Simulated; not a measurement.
The calculation used DFT PBE, scalar-relativistic, plane waves, PAW. Settings: cutoff 420 eV, Γ-centred meshes spaced at most about 0.3 Å⁻¹, and about 0.25 Å⁻¹ or finer for metals (2π included), Gaussian smearing. No spin polarisation in the final relaxations.

These are static total energies at zero pressure.

Compare these two cells of TlPb₂, each relaxed at this level.

A.

Space group P6/mmm (No. 191). a = 5.712 Å, b = 5.712 Å, c = 3.405 Å, α = 90.00°, β = 90.00°, γ = 120.00°
```
atom  site  symmetry       x       y       z
  Tl    1a     6/mmm  0.0000  0.0000  0.0000
  Pb    2d      -6m2  0.3333  0.6667  0.5000
```

B.

Space group Fd-3m:1 (No. 227). a = 9.370 Å, b = 9.370 Å, c = 9.370 Å, α = 90.00°, β = 90.00°, γ = 90.00°
| atom | site | symmetry | x | y | z |
| --- | --- | --- | --- | --- | --- |
| Tl | 8b | -43m | 0.0000 | 0.0000 | 0.5000 |
| Pb | 16c | .-3m | 0.1250 | 0.1250 | 0.1250 |

Problem. Which is lower in energy, and by how much?

Solution. A is lower, by 30 meV/atom. A has space group P6/mmm (No. 191), 32.1 Å³/atom and no gap on its mesh; B has the cubic Laves (C15) type, space group Fd-3m (No. 227), 34.3 Å³/atom and no gap. Counting all near atoms (those within 1.25 times the shortest distance at each site; a plus sign parts nearer from farther groups), A has Tl 14, Pb 11 and B has Tl 16, Pb 6+6. The denser one is the lower, and pressure would at first widen the difference. In A, around Tl lie 2 Tl at 3.41 Å and 12 Pb at 3.71 Å; Pb has 5 Pb at 3.30–3.41 Å and 6 Tl at 3.71 Å. In B, Tl has 12 Pb at 3.88 Å and 4 Tl at 4.06 Å; around Pb lie 6 Pb at 3.31 Å and 6 Tl at 3.88 Å. Both come from invented guesses. A third cell relaxed alike, in R-3m, lies 28 meV/atom below the lower of the two.

These runs have no spin–orbit coupling, which can matter for Pb and Tl. Cells relaxed within their symmetry can be saddle points.

Time and hardware: 3 of the runs behind this (PBE cell relaxation; inputs of 3 to 6 atoms) took 28 s to 3.8 min of wall time each, on one thread of Arm Neoverse V2. Launch command: `dft run input.yaml --threads 1 --pin off --max-ram 2560MiB --backend cpu --events-out ev --progress --plain --runs-dir out`. The hosts were shared, so the times are rough. The program was a development build.
